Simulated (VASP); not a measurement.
Here is a VASP 6.6.1 calculation.

Contents of INCAR:

```
  PREC = Accurate
  ENCUT = 520
  EDIFF = 1E-7
  ISMEAR = 0
  SIGMA = 0.1
  LREAL = F
  LASPH = T
  NELM = 120
  ALGO = Normal
  ISIF = 3
  LWAVE = F
  LCHARG = F
  GGA = PE
  IBRION = 2
  NSW = 60
  EDIFFG = -0.005
  POTIM = 0.3
  KPAR = 4
```

The input KPOINTS:

```
Automatic mesh
0
Gamma
  12 12 12
```

The input POSCAR:

```
Ti2C                                    
1.0
    1.5424695335      0.8905452028      4.8278030790
   -1.5424695335      0.8905452028      4.8278030790
   -0.0000000000     -1.7810904055      4.8278030790
  Ti              C             
     2     1
Direct
     0.7453808196887559    0.7453808196887559    0.7453808196887559
     0.2546191803112441    0.2546191803112441    0.2546191803112441
     0.0000000000000000    0.0000000000000000    0.0000000000000000
```

Potentials or basis: VASP PAW PBE potentials, release 64 (Ti_sv, C).

Launch:

```bash
$ cat potpaw_PBE.64/Ti_sv/POTCAR potpaw_PBE.64/C/POTCAR > POTCAR
$ mpirun -np 4 vasp_std > vasp.out
```

Question: Estimate the space group after relaxing (to 0.05 Å).

Answer: R-3m (No. 166).

Question: What does it give for the relaxed cell?

Answer: a = 5.144 Å, b = 5.144 Å, c = 5.144 Å, α = 34.89°, β = 34.89°, γ = 34.89°.

Question: Predict the relaxed volume.

Answer: 13.25 Å³/atom.

Forces in eV/Å, atoms in the order of the input:
```
Ti   0.000  0.000  0.004
Ti   0.000  0.000 -0.004
C    0.000  0.000  0.000
```

Run time: the PBE cell relaxation behind this (3 atoms in its input) took 2.3 min on 4 MPI ranks of AMD EPYC 9R45 (Zen 5). The host was shared with other jobs, which can slow a run.
